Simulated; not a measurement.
Theory: DFT PBE, scalar-relativistic, plane waves, PAW. Settings: cutoff 420 eV, Γ-centred meshes spaced at most about 0.3 Å⁻¹, and about 0.25 Å⁻¹ or finer for metals (2π included), Gaussian smearing. No spin polarisation.

All energies are static (0 K, no zero-point motion).

Question: Order these relaxed structures of La₂N₃O by energy, lowest first, with the energy over the lowest of them.
A.

```cif
data_structure
_symmetry_space_group_name_H-M 'P3m1'
_symmetry_Int_Tables_number 156
_cell_length_a 4.0460
_cell_length_b 4.0460
_cell_length_c 8.0139
_cell_angle_alpha 90.000
_cell_angle_beta 90.000
_cell_angle_gamma 120.000
_cell_volume 113.61
loop_
_atom_site_label
_atom_site_type_symbol
_atom_site_symmetry_multiplicity
_atom_site_Wyckoff_symbol
_atom_site_fract_x
_atom_site_fract_y
_atom_site_fract_z
_atom_site_occupancy
La1 La 1 b 0.33333 0.66667 0.31763 1
La2 La 1 c 0.66667 0.33333 0.67879 1
N1 N 1 a 0.00000 0.00000 0.06571 1
N2 N 1 a 0.00000 0.00000 0.91873 1
N3 N 1 c 0.66667 0.33333 0.39035 1
O1 O 1 b 0.33333 0.66667 0.62879 1
```

B.

```cif
data_structure
_symmetry_space_group_name_H-M 'I-4m2'
_symmetry_Int_Tables_number 119
_cell_length_a 4.1067
_cell_length_b 4.1067
_cell_length_c 14.9108
_cell_angle_alpha 90.000
_cell_angle_beta 90.000
_cell_angle_gamma 90.000
_cell_volume 251.46
loop_
_atom_site_label
_atom_site_type_symbol
_atom_site_symmetry_multiplicity
_atom_site_Wyckoff_symbol
_atom_site_fract_x
_atom_site_fract_y
_atom_site_fract_z
_atom_site_occupancy
La1 La 4 e 0.00000 0.00000 0.32650 1
N1 N 4 e 0.00000 0.00000 0.03934 1
N2 N 2 c 0.00000 0.50000 0.25000 1
O1 O 2 d 0.50000 0.00000 0.25000 1
```

C.

```cif
data_structure
_symmetry_space_group_name_H-M 'P1'
_symmetry_Int_Tables_number 1
_cell_length_a 4.0889
_cell_length_b 4.4456
_cell_length_c 7.3626
_cell_angle_alpha 106.915
_cell_angle_beta 101.127
_cell_angle_gamma 90.011
_cell_volume 125.41
loop_
_atom_site_label
_atom_site_type_symbol
_atom_site_symmetry_multiplicity
_atom_site_Wyckoff_symbol
_atom_site_fract_x
_atom_site_fract_y
_atom_site_fract_z
_atom_site_occupancy
La1 La 1 a 0.97299 0.13550 0.83964 1
La2 La 1 a 0.35909 0.48491 0.52829 1
N1 N 1 a 0.53654 0.28758 0.13655 1
N2 N 1 a 0.79638 0.34175 0.24289 1
N3 N 1 a 0.40415 0.04670 0.65578 1
O1 O 1 a 0.93085 0.57856 0.72186 1
```

Answer: C (0 meV/atom), A (25 meV/atom), B (121 meV/atom). Forms: C P1; A P3m1; B I-4m2. Counting N or O atoms around La (for each partner element, those within 1.25 times its shortest distance or 1.15 times the sum of covalent radii, where it is the nearest in units of that sum or under 1.3; a plus sign parts groups by distance over the sum of covalent radii; a slash parts the counts of unlike sites): C has La 4+3/7; A has La 4+3; B has La 4. C holds N–N pairs (shortest 1.17 Å); A holds N–N pairs (shortest 1.18 Å); B holds N–N pairs (shortest 1.17 Å). All come from invented guesses.

For metals, differences of a few meV/atom aren't resolved. In P1, P3m1, I-4m2 an odd number of electrons in the primitive cell allows no gap without spin; a larger cell or a magnetic state could open one. A magnetic state wasn't ruled out in cells without spin, among them P1, P3m1, I-4m2. Cells relaxed within their symmetry can be saddle points. Some types were kept out of the candidates beforehand, so the set may lack a known form.
